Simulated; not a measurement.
Start of a relaxation of Cd5HgSe6:

```
CELL_PARAMETERS angstrom
4.21033 0.00000 0.00000
-2.10516 3.64625 0.00000
0.00000 0.00000 20.62080
ATOMIC_POSITIONS crystal
Cd 0.33333 0.66667 0.00000
Cd 0.33333 0.66667 0.66667
Cd 0.66667 0.33333 0.16667
Cd 0.66667 0.33333 0.50000
Cd 0.66667 0.33333 0.83333
Hg 0.33333 0.66667 0.33333
Se 0.33333 0.66667 0.12833
Se 0.33333 0.66667 0.46167
Se 0.33333 0.66667 0.79500
Se 0.66667 0.33333 0.29500
Se 0.66667 0.33333 0.62833
Se 0.66667 0.33333 0.96167
```

Level of theory: DFT PBE, scalar-relativistic, plane waves, PAW. Cutoff 420 eV, Gaussian smearing, Γ-centred meshes. Cell and atoms relax first on a coarse mesh and then on a converged one. In between, the cell is made exact in the group found at 0.06 Å. The steps can't lower the symmetry of their start. No spin polarisation.

A guess keeps its type if space group and coordination stay and the shape of the cell changes little (axis ratios within about 15 %, angles within 6°); the volume may change.

Question: Does this structure survive the relaxation?

Answer: It keeps its type. The symmetry stays P3m1 (No. 156). The volume per atom grows by 13.4 %, from 26.4 to 29.9 Å³. The shortest distance goes from 2.56 Å (Cd–Se and Hg–Se) to 2.68 Å (Cd–Se). The ratio c/a of the conventional cell changes by a factor of 1.00. Counting neighbours within 15 % of an atom's shortest distance, the start has Cd 4, Hg 4, Se 4 and the end Cd 4, Hg 4, Se 4.

The last run used a 12×12×2 mesh (in the run's order of axes) for its 12-atom cell and Gaussian smearing of 0.01 eV. Spin–orbit coupling, which can matter for Hg, is left out. A structure relaxed within its symmetry needn't be a true minimum.

Wall times with 12 atoms in the input, where recorded: PBE single point, 38 s; PBE cell relaxation (2 runs), 4.5 to 22 min each. They ran on one thread of Intel Xeon at 2.5 GHz (Skylake/Cascade Lake). Launch command: `dft run input.yaml --threads 1 --pin off --max-ram 2560MiB --backend cpu --events-out ev --progress --plain --runs-dir out`. This isn't a like-for-like benchmark. The hosts were shared with other jobs. The program was a development build.
